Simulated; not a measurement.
**What DFT gives for LaFeAsO**

```yaml
crystal:
  lattice:
    - [3.97785, -0.00535, 0.01964]
    - [-0.00535, 3.98856, 0.00212]
    - [0.04254, 0.00460, 8.62629]
  atoms:
    - { symbol: La, position: [0.24531, 0.28174, 0.15148] }
    - { symbol: La, position: [0.76333, 0.73663, 0.84332] }
    - { symbol: Fe, position: [0.76248, 0.20183, 0.49144] }
    - { symbol: Fe, position: [0.22185, 0.75368, 0.47178] }
    - { symbol: As, position: [0.28680, 0.26563, 0.61985] }
    - { symbol: As, position: [0.76969, 0.74187, 0.35205] }
    - { symbol: O, position: [0.77893, 0.31123, 0.99767] }
    - { symbol: O, position: [0.22318, 0.78434, 0.00177] }
```

The numbers come from plane-wave PAW DFT: PBE, non-collinear spin, 420 eV, 5×5×2 (shifted by 0, 0.5, 0 steps) k points, fermi-dirac occupations (width 0.0162 eV). Nothing was relaxed.

The state carries no moments; the state need not be the lowest.

Q: Describe some of the short contacts.

A: Fe–As at 2.08 Å: least valence density 0.85 e/Å³ and ELF 0.44 there. La–O at 2.16 Å: least valence density 0.74 e/Å³ and ELF 0.33 there. Fe–Fe at 2.56 Å: least valence density 0.37 e/Å³ and ELF 0.39 there. These are pseudo-fields; inside the PAW spheres they differ from the all-electron ones.

Q: Is the cell too large or too small?

A: The pressure is 5.2 GPa (compression positive), so with the atoms held at these fractions the cell would first expand; the forces are large, so a full relaxation may end otherwise. The principal stresses 2.8, 3.9, 9.0 GPa differ, so its shape would change too.

Q: What happens at the Fermi level?

A: It is a metal, with about 4.4 states/eV a cell as the mean within 0.25 eV of the Fermi level, mostly Fe d (76 %).

Q: Which element gives electrons and which takes them?

A: Bader charges in e: La +1.89, Fe +0.10, As -0.75 to -0.67, O -1.28. In the mean La gives up most and O takes most.

Origin: a strained cell with displaced atoms, so it need not be a known compound. Caveats: the k mesh is coarse if the cell is a metal; atoms or cell far from equilibrium; f levels without a U or exact exchange are poorly placed.

The run behind this (8 atoms in its input) took 1.9 min on 4 threads (processor not recorded). The program was a development build.
